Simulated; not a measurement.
All numbers below come from DFT PBE, scalar-relativistic, plane waves, PAW. Settings: cutoff 420 eV, Γ-centred meshes spaced at most about 0.3 Å⁻¹, and about 0.25 Å⁻¹ or finer for metals (2π included), Gaussian smearing. No spin polarisation.

Each guess is relaxed in cell and atoms at zero pressure, on a coarse mesh first where it starts far from rest and then on a converged one. The steps can't lower the symmetry of the start, but it can rise. Energies are static (0 K, no zero-point motion).

Two unrelaxed guesses for CdIn₂O₂:

A.

```yaml
crystal:
  lattice:
    - [3.95453, 0.00000, 0.00000]
    - [-1.97727, 3.42473, 0.00000]
    - [0.00000, 0.00000, 7.82291]
  atoms:
    - { symbol: Cd, position: [0.66667, 0.33333, 0.00000] }
    - { symbol: In, position: [0.00000, 0.00000, 0.70368] }
    - { symbol: In, position: [0.00000, 0.00000, 0.29632] }
    - { symbol: O, position: [0.66667, 0.33333, 0.50000] }
    - { symbol: O, position: [0.33333, 0.66667, 0.00000] }
```

B.

```yaml
crystal:
  lattice:
    - [3.77078, 0.00000, 0.00000]
    - [-1.88539, 3.26559, 0.00000]
    - [0.00000, 0.00000, 6.57913]
  atoms:
    - { symbol: Cd, position: [0.00000, 0.00000, 0.00000] }
    - { symbol: In, position: [0.66667, 0.33333, 0.71643] }
    - { symbol: In, position: [0.33333, 0.66667, 0.28357] }
    - { symbol: O, position: [0.66667, 0.33333, 0.37081] }
    - { symbol: O, position: [0.33333, 0.66667, 0.62919] }
```

Problem. Which guess leads to the lower structure, and by how much?

Solution. B ends lower, by 248 meV/atom. A: P-6m2 at 21.2 Å³/atom → P-6m2 at 21.4 Å³/atom; B: P-3m1 at 16.2 Å³/atom → P-3m1 at 18.0 Å³/atom. Counting O atoms around Cd and In (those within 1.25 times the shortest such distance or 1.15 times the sum of covalent radii, 1.27 where that leaves under three; the shortest distance is added where it exceeds 1.18 times the sum of covalent radii), the end of A has Cd 3, In 3 from 2.6 Å and the end of B has Cd 6 from 3.7 Å, In 4. End of A. Conventional cell: a = 3.591 Å, c = 9.568 Å. Around Cd lie 3 O at 2.07 Å; In has 3 O at 2.58 Å; around O on its first site lie 6 In at 2.58 Å; 1 more site not described. End of B. Conventional cell: a = 3.642 Å, c = 7.841 Å. Around Cd lie 6 In at 3.22 Å, 6 Cd at 3.64 Å and 6 O at 3.70 Å; In is surrounded by 3 O at 2.19 Å, 1 O at 2.36 Å and 3 Cd at 3.22 Å; around O lie 3 In at 2.19 Å, 1 In at 2.36 Å, 3 O at 2.73 Å, 6 O at 3.64 Å and 3 Cd at 3.70 Å.

Ends held by symmetry can be saddle points. No dispersion correction is applied, so the spacing and binding between layers, chains or molecules are poorly described (P-6m2), and this can change margins and order among such cells.
